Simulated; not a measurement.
# In$_{3}$Bi: one input, then a changed one

The cell was built from the D03 type and relaxed in the same program, and has space group Fm-3m; it needn't be a known or the stable phase.

First run: DFT, r2SCAN, all-electron LAPW, scalar-relativistic.

Command: `dft run input.yaml --threads 1 --pin off --max-ram 4096MiB --backend cpu --events-out ev --progress --plain --runs-dir out` The run took 94 s on 1 thread of Intel(R) Xeon(R) Processor @ 2.50GHz (Skylake/Cascade Lake) (shared host), peak memory 0.68 GiB.

```yaml
crystal:
  lattice:
    - [0.0, 3.8782338856, 3.8782338856]
    - [3.8782338856, 0.0, 3.8782338856]
    - [3.8782338856, 3.8782338856, 0.0]
  atoms:
    - { symbol: Bi, position: [0.0, 0.0, 0.0] }
    - { symbol: In, position: [0.5, 0.5, 0.5] }
    - { symbol: In, position: [0.25, 0.25, 0.25] }
    - { symbol: In, position: [0.75, 0.75, 0.75] }
kpoints:
  mp_grid: { grid: [8, 8, 8] }
  band_path:
    path:
      - [0.0, 0.0, 0.0]
      - [0.5, 0.0, 0.5]
      - [0.625, 0.25, 0.625]
      - [0.375, 0.375, 0.75]
      - [0.0, 0.0, 0.0]
      - [0.5, 0.5, 0.5]
      - [0.5, 0.25, 0.75]
      - [0.5, 0.0, 0.5]
    npoints: 5
scf:
  occupations: { method: fermi_dirac, width: 0.05 }
hamiltonian:
  xc: r2scan
  pseudopotentials: { kind: all_electron, lapw: { basis_error: 0.001 } }
output:
  forces: true
  stress: true
  eigenvalues: true
```

Result: converged; pressure -1.12 GPa; no gap on the k mesh; 10 SCF iterations.

Spin–orbit coupling is left out, though it moves levels of the heavy atoms by tenths of an eV or more.

A second input differs as follows:

```diff
@@ -24,7 +24,9 @@
 scf:
   occupations: { method: fermi_dirac, width: 0.05 }
+  max_iter: 80
 hamiltonian:
   xc: r2scan
   pseudopotentials: { kind: all_electron, lapw: { basis_error: 0.001 } }
+  hubbard: { sites: [{ species: Bi, l: f, u_eff: 4.0 }] }
 output:
   forces: true
```

**Question.** Does the change harm the result?

**Answer.** Not here: the run converged; energy at zero smearing 0.0 meV/atom from the first run; pressure -1.12 GPa; no gap on the k mesh; 11 SCF iterations, so the odd setting did no harm in this case.
